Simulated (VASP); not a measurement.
## From VASP inputs to the unnamed code: CdTe (strained zincblende)

INCAR

```
IBRION = -1
LASPH = .TRUE.
PREC = Accurate
ALGO = Normal
METAGGA = R2SCAN
NSW = 0
SIGMA = 0.01
ENCUT = 520
LWAVE = .FALSE.
LCHARG = .FALSE.
NBANDS = 16
LREAL = .FALSE.
ISIF = 2
NELM = 120
ISMEAR = 0
EDIFF = 1E-7
```

KPOINTS

```
KPOINTS created by Atomic Simulation Environment
0
Gamma
6 6 6
0 0 0
```

KPOINTS_OPT

```
special points
6
Reciprocal
0.0000000000 0.0000000000 0.0000000000 1
-0.5000000000 -0.5000000000 0.0000000000 1
-0.3750000000 -0.3750000000 0.2500000000 1
-0.3750000000 0.0000000000 0.3750000000 1
0.0000000000 0.0000000000 0.5000000000 1
-0.5000000000 -0.2500000000 0.2500000000 1
```

POSCAR

```
Cd Te
 1.0000000000000000
     0.0387691453000000    3.2859247103000002    3.2859247103000002
     3.2859247103000002    0.0387691453000000    3.2859247103000002
     3.2859247103000002    3.2859247103000002    0.0387691453000000
 Cd  Te
   1   1
Cartesian
  0.0077943716922222  0.0077943716922222  0.0077943716922222
  1.6448602697827774  1.6448602697827774  1.6448602697827774
```

VASP ran with the recommended PBE PAW datasets (18 valence electrons in the cell).

Problem. Translate these files to an unnamed-code input.

Solution. 

```yaml
crystal:
  lattice:
    - [0.0387691453, 3.2859247103, 3.2859247103]
    - [3.2859247103, 0.0387691453, 3.2859247103]
    - [3.2859247103, 3.2859247103, 0.0387691453]
  atoms:
    - { symbol: Cd, position: [0.0011790684, 0.0011790684, 0.0011790684] }
    - { symbol: Te, position: [0.2488209316, 0.2488209316, 0.2488209316] }
kpoints:
  mp_grid: { grid: [6, 6, 6] }
  band_path:
    path:
      - [0.0, 0.0, 0.0]
      - [-0.5, -0.5, 0.0]
      - [-0.375, -0.375, 0.25]
      - [-0.375, 0.0, 0.375]
      - [0.0, 0.0, 0.5]
      - [-0.5, -0.25, 0.25]
    npoints: 1
hamiltonian:
  xc: r2scan
scf:
  occupations: { method: fixed }
  n_extra_bands: 4
output:
  forces: true
  stress: true
  eigenvalues: true
```

Other inputs would serve too.

```tsv
	VASP	unnamed code
gap between bands v and c	1.16 eV	1.17 eV
least direct gap	1.16 eV	1.17 eV
pressure	0.6 GPa	0.5 GPa
```

The two codes use different PAW datasets and cutoffs. VASP's cell holds 18 valence electrons and the unnamed code's 36. The unnamed code's stress includes a Pulay correction; VASP's doesn't.

The r2SCAN single point behind this (2 atoms in its input) needed 2.1 min on one MPI rank of Intel Xeon Platinum 8488C. Launch command: `mpirun -np 1 vasp_std`. The host was shared with other jobs, which can slow a run.
